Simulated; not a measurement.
# CdO (CsCl type): a single-point run

Aim: a sound single-point run of CdO (CsCl type). The structure is shown as the input types it.

Program: an electronic-structure code. Level of theory: DFT, PBE, PAW with the program's default frozen-core files, scalar-relativistic. These are calculated values, not measurements.

1 further run of the same task is left out (set aside as unsound or not needed).

### Step 1. The system as given

The structure is tetragonal, space group P4/mmm (No. 123). Conventional cell: a = 2.918 Å, b = 2.918 Å, c = 2.962 Å, α = 90.00°, β = 90.00°, γ = 90.00°. Around Cd (site symmetry 4/mmm) lie 8 O at 2.54 Å and 6 Cd at 2.92 to 2.96 Å. O (site symmetry 4/mmm) has 8 Cd at 2.54 Å as nearest neighbours.

Coordinates:

```xyz
2
Lattice="2.9180 0.0000 0.0000 0.0000 2.9180 0.0000 0.0000 0.0000 2.9619" Properties=species:S:1:pos:R:3 pbc="T T T"
Cd    0.0000    0.0000    0.0000
O     1.4590    1.4590    1.4809
```

### Step 2. The calculation

Input file input.yaml:

```yaml
crystal:
  lattice:
    - [2.9179802537, 0.0, 0.0]
    - [0.0, 2.9179802537, 0.0]
    - [0.0, 0.0, 2.9618592001]
  atoms:
    - { symbol: Cd, position: [0.0, 0.0, 0.0] }
    - { symbol: O, position: [0.5, 0.5, 0.5] }
kpoints:
  mp_grid: { grid: [1, 1, 1] }
scf:
  occupations: { method: fermi_dirac, width: 0.03 }
  max_iter: 100
hamiltonian:
  xc: pbe
  pseudopotentials: { kind: paw }
output:
  forces: true
  stress: true
  eigenvalues: true
  efg: { contact_densities: true }
```

Run with:

```sh
$ dft run input.yaml --threads 1 --pin off --max-ram 2048MiB --backend cpu --events-out ev --progress --plain --runs-dir out
```

**Question.** How will this run end, and is anything wrong with its input?

This run ends as converged, with warnings (gradients without spin orbit). It gives a pressure of 35 GPa, which is large; a structure far from rest gives such values too, whatever the setting.

The suspect setting: kpoints.mp_grid.grid is [1, 1, 1]. Band dispersion is ignored when only one k-point is used.

The test: set kpoints.mp_grid.grid to [13, 13, 13].

Of two timed runs behind this (inputs of 2 atoms), the shorter took 1.7 s of wall time and the longer 5 s, on one thread of Arm Neoverse V1. The hosts were shared with other jobs. The program was a development build.
